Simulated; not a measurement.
¹¹⁹Sn Mössbauer parameters in SnH16Cl4O8

Cell: a measured structure from the Crystallography Open Database (COD), its atoms then relaxed with PBE in this cell.

```cif
data_SnH16Cl4O8
_symmetry_space_group_name_H-M 'C2/c'
_symmetry_Int_Tables_number 15
_cell_length_a 16.0224
_cell_length_b 7.8530
_cell_length_c 12.6766
_cell_angle_alpha 90.000
_cell_angle_beta 119.739
_cell_angle_gamma 90.000
loop_
_atom_site_label
_atom_site_type_symbol
_atom_site_symmetry_multiplicity
_atom_site_Wyckoff_symbol
_atom_site_fract_x
_atom_site_fract_y
_atom_site_fract_z
Sn Sn 4 e 0.5000 0.3575 0.2500
H3 H 8 f 0.5376 0.6571 0.3822
H7 H 8 f 0.4312 0.5841 0.3609
H11 H 8 f 0.5826 0.9242 0.4109
H15 H 8 f 0.6576 0.8205 0.3876
H19 H 8 f 0.3297 0.6712 0.4181
H23 H 8 f 0.7731 0.9183 0.3427
H27 H 8 f 0.3001 0.2516 0.4221
H31 H 8 f 0.7929 0.1899 0.2761
Cl35 Cl 8 f 0.1722 0.8826 0.3807
Cl39 Cl 8 f 0.5157 0.1456 0.1196
O43 O 8 f 0.4944 0.5542 0.3644
O47 O 8 f 0.8288 0.1139 0.3492
O51 O 8 f 0.7469 0.8062 0.3491
O55 O 8 f 0.6146 0.8132 0.4238
```

One atom of each set is listed; the run and its k-mesh use a cell of 58 atoms with edges of 8.92, 8.92, 12.68 Å.

The numbers come from a DFT calculation (r2SCAN, plane waves and PAW, scalar-relativistic, 500 eV cutoff, Γ-centred 3×3×2 k-points, Fermi–Dirac smearing 0.02 eV).

Isomer shifts (against SnO₂) follow from the electron density at the nucleus, δ = α(ρ − ρ₀), with α = 0.093 mm s⁻¹ a₀³ and ρ₀ = 183072.84 a₀⁻³ from a line fitted to 8 measured compounds at this level of theory (rms miss 0.14 mm/s). ΔE_Q = ½eQV_zz(1 + η²/3)^½ with Q = -0.132 b for the 23.9 keV state.

Question: Give the isomer shift and quadrupole splitting of each Sn site.

Answer: 

```json
{"site": "Sn", "atoms": "2", "first shell": "2 O at 2.15 Å, 4 Cl at 2.42–2.44 Å", "ρ − ρ₀ (a₀⁻³)": "4.8", "δ (mm/s)": "0.44", "ΔE_Q (mm/s)": "0.41", "η": "0.27"}
```

The shift of Sn is typical of Sn(IV) in an ionic setting.

The largest force is 0.5 eV/Å, so the atoms aren't at the calculated equilibrium and relaxing them would move these values. Without spin–orbit coupling (the program notes it for Sn) the gradients can shift by some per cent, and by up to a factor of two, as the program warns. With these PAW files V_zz is typically within 2 to 3 % of all-electron values, but misses above 10 % occur on Sn. The entry's hydrogen positions were far off; the other atoms hardly move on relaxation.

The run took 4.5 min of wall time (4.5 min of CPU time) and 2.5 GiB at its peak, on 1 thread of Arm Neoverse V1 (aarch64; 8 cores open to the job, memory cap 3.0 GiB, no GPU), a shared host with a load of 0.6 a core.
